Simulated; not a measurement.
Level of theory: DFT PBE, scalar-relativistic, plane waves, PAW. Settings: cutoff 420 eV, Γ-centred meshes spaced at most about 0.3 Å⁻¹, and about 0.25 Å⁻¹ or finer for metals (2π included), Gaussian smearing. No spin polarisation.

These are static total energies at zero pressure.

Two relaxed structures of CoRe₂:

A.

```xyz
3
Lattice="2.6952 0.0000 0.0000 -1.3476 2.3341 0.0000 0.0000 0.0000 6.5107" Properties=species:S:1:pos:R:3 pbc="T T T"
Co    0.0000    0.0000    0.0000
Re    1.3476    0.7780    4.4109
Re    0.0000    1.5561    2.0998
```

B.

```xyz
3
Lattice="1.3600 0.7852 6.3870 -1.3600 0.7852 6.3870 0.0000 -1.5704 6.3870" Properties=species:S:1:pos:R:3 pbc="T T T"
Co    0.0000    0.0000    0.0000
Re    0.0000    0.0000   14.8603
Re    0.0000    0.0000    4.3006
```

Task: Which is lower in energy, and by how much?

Result: B is lower, by 53 meV/atom. A has Co and Re ordered on fcc sites, space group P-3m1 (No. 164), 13.7 Å³/atom and no gap on its mesh; B has space group R-3m (No. 166), 13.6 Å³/atom and no gap. Even the lower one lies +0.11 eV/atom against the reference forms of the elements (uncorrected), so neither is stable at this level. In A, Co has 6 Re at 2.61 Å and 6 Co at 2.70 Å; Re is surrounded by 3 Co at 2.61 Å and 9 Re at 2.70–2.79 Å. In B, Co has 6 Re at 2.61 Å and 6 Co at 2.72 Å; around Re lie 3 Co at 2.61 Å and 9 Re at 2.71–2.72 Å. Both come from invented guesses.

These runs have no spin–orbit coupling, which can matter for Re. A magnetic state wasn't ruled out in cells without spin, among them R-3m. Cells relaxed within their symmetry can be saddle points.
